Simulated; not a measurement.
SnS2 (CdCl2 type) (r2SCAN+rVV10 geometry), in the program:

```cif
data_structure
_symmetry_space_group_name_H-M 'P 1'
_symmetry_Int_Tables_number 1
_cell_length_a 6.3781
_cell_length_b 6.3781
_cell_length_c 6.3781
_cell_angle_alpha 33.361
_cell_angle_beta 33.361
_cell_angle_gamma 33.361
_cell_volume 69.87
loop_
_atom_site_label
_atom_site_type_symbol
_atom_site_fract_x
_atom_site_fract_y
_atom_site_fract_z
_atom_site_occupancy
Sn1 Sn 0.00000 0.00000 0.00000 1
S1 S 0.25234 0.25234 0.25234 1
S2 S 0.74766 0.74766 0.74766 1
```

G0W0@PBE with 262 empty bands, a screening cutoff of 140 eV and a 4×4×4 mesh (PAW, contour deformation) gives 2.029 eV over the mesh points, from a PBE gap of 1.203 eV; it sums over 275 bands with 275 plane waves in the screening and a wave cutoff of 420 eV. No extrapolation in bands, cutoff or mesh was made for G0W0. The cell comes from a prototype generator: it can be a known phase or a hypothetical one. Spin polarisation is off.

Task: Estimate the gap with starting point LDA.

Result: 1.933 eV (-0.096 eV), from a Kohn-Sham gap of 0.992 eV.

Task: Estimate the gap with mesh 6×6×6, empty bands 113, screening cutoff 80 eV.

Result: 1.905 eV (-0.124 eV), from a Kohn-Sham gap of 1.104 eV.

Task: Another run gave a Kohn-Sham gap of 1.205 eV and a G0W0 gap of 2.054 eV, summing over 275 bands with 275 plane waves in the screening and a wave cutoff of 980 eV. What was changed?

Result: Potentials of the kind norm-conserving. The wave cutoff gives it away.

No spin-orbit coupling is included; it can move band edges with weight on the heavy atoms by tenths of an eV.

Cost: 4 timed runs behind this (inputs of 3 atoms) needed 4.9 to 12 min of wall time each, on 2 threads of Arm Neoverse N1. Launch command: `dft run input.yaml --threads 2 --pin off --max-ram 3686MiB --backend cpu --events-out ev --progress --plain --runs-dir out`. The hosts were shared, and the program was a development build.
